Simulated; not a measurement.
## cotunnite-structured ThS2

Computed with an electronic-structure code (plane waves, PAW, 500 eV cutoff): r²SCAN, scalar-relativistic, no spin polarisation, 4×6×4 k-mesh, Gaussian smearing of 0.05 eV; PAW files: the program's generated set soft_2.

```
Th S
1.0
     7.28873    0.00000    0.00000
     0.00000    4.30990    0.00000
     0.00000    0.00000    8.64635
Th S
4 8
Cartesian
  5.4672 1.0775 5.3296
  1.8228 1.0775 7.6399
  1.8216 3.2324 3.3167
  5.4659 3.2324 1.0064
  4.6608 1.0775 8.0307
  1.0164 1.0775 4.9388
  2.6279 3.2324 0.6156
  6.2723 3.2324 3.7076
  3.8437 1.0775 2.8989
  0.1993 1.0775 1.4242
  3.4450 3.2324 5.7474
  7.0894 3.2324 7.2221
```

The start was a prototype's sites filled with these elements; the Crystallography Open Database holds the compound in this structure.

The cell is relaxed to zero pressure at this level.

Elastic constants come from the stress of slightly strained cells with relaxed atoms, in GPa, Voigt order xx, yy, zz, yz, xz, xy in the Cartesian frame of the vectors above.

```
160  68  69   0   0   0
 68 130  71   0   0   0
 69  71 161   0   0   0
  0   0   0  22   0   0
  0   0   0   0  39   0
  0   0   0   0   0  51
```

**Question.** Is the crystal mechanically stable, and what are its polycrystalline moduli?

**Answer.** Stable against homogeneous strain: the smallest eigenvalue of the tensor is 22 GPa. Hill averages: K = 96 GPa, G = 37 GPa, E = 99 GPa, ν = 0.33.

The equation of state, an independent route, gives B0 = 95 GPa; its match is the Reuss value, 96 GPa, which holds for uniform pressure.

For elements this heavy, spin–orbit coupling would shift levels and gaps; it isn't included here.

Wall times with 12 atoms in the input, where recorded: r2SCAN single point, 34 s; r2SCAN fixed-volume relaxation (5 runs), 41 to 64 s each; r2SCAN elastic-constant run, 8.2 min. They ran on 8 threads (processor not recorded). The times give a sense of scale, and aren't a controlled comparison. The program was a development build.
